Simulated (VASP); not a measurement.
Set up this calculation in VASP 6.6.1, as the native input.

* Task: single point
* Functional: r2SCAN
* Potentials or basis: VASP PAW PBE potentials, release 64 (Pt, S)
* Cutoff: 520 eV
* k mesh: 6 × 6 × 6
* Occupations: gaussian, width 0.05 eV
* Spin: collinear spin, ferromagnetic start
* Starting moments: [0.5, 0.0] μB
* Fixed moment: 1 μB
* Hubbard terms: Pt d U = 8 eV
* Further INCAR settings: ALGO = Normal; EDIFF = 1e-06; NBANDS = 19

The structure of PtS lies in POSCAR:

```
PtS
1.0
    0.0000000000      2.8954083300      2.8954083300
    2.8954083300      0.0000000000      2.8954083300
    2.8954083300      2.8954083300      0.0000000000
Pt S
1 1
Direct
    0.0000000000      0.0000000000      0.0000000000
    0.2500000000      0.2500000000      0.2500000000
```

The cell comes from a database or a generator and needn't be the stable form of this composition.

The input as run:

INCAR

```
SYSTEM = PtS
ALGO = Normal
EDIFF = 1E-6
ENCUT = 520
ISIF = 2
ISMEAR = 0
ISPIN = 2
LASPH = .True.
LCHARG = .False.
LDAU = .True.
LDAUJ = 0 0
LDAUL = 2 -1
LDAUPRINT = 1
LDAUTYPE = 2
LDAUU = 8 0
LMAXMIX = 4
LMIXTAU = .True.
LORBIT = 11
LREAL = .False.
LWAVE = .False.
MAGMOM = 0.5 0
METAGGA = R2SCAN
NBANDS = 19
NELM = 80
NUPDOWN = 1
PREC = Accurate
SIGMA = 0.05
```

KPOINTS

```
k-points
0
Gamma
  6 6 6
  0 0 0
```

Potentials or basis: VASP PAW PBE potentials, release 64 (Pt, S).

Command:

```sh
$ cat potpaw_PBE.64/Pt/POTCAR potpaw_PBE.64/S/POTCAR > POTCAR
$ mpirun -np 1 vasp_std > vasp.out
```

It gave:

```yaml
Pressure: -17.2 GPa
Net_moment: 1.00 μB per cell
Site_moments: Pt +0.69; S +0.25 μB
Valence_electrons_inside_the_program's_atomic_spheres: Pt 9.55; S 3.50
```

Caveat: the PAW data sets were made with another functional, which shifts forces and pressure a little; the total moment is fixed, so each spin has its own Fermi level.

Wall time 76 s on 1 thread of Intel(R) Xeon(R) Platinum 8559C (Emerald Rapids) (shared host), peak memory 0.2 GiB.
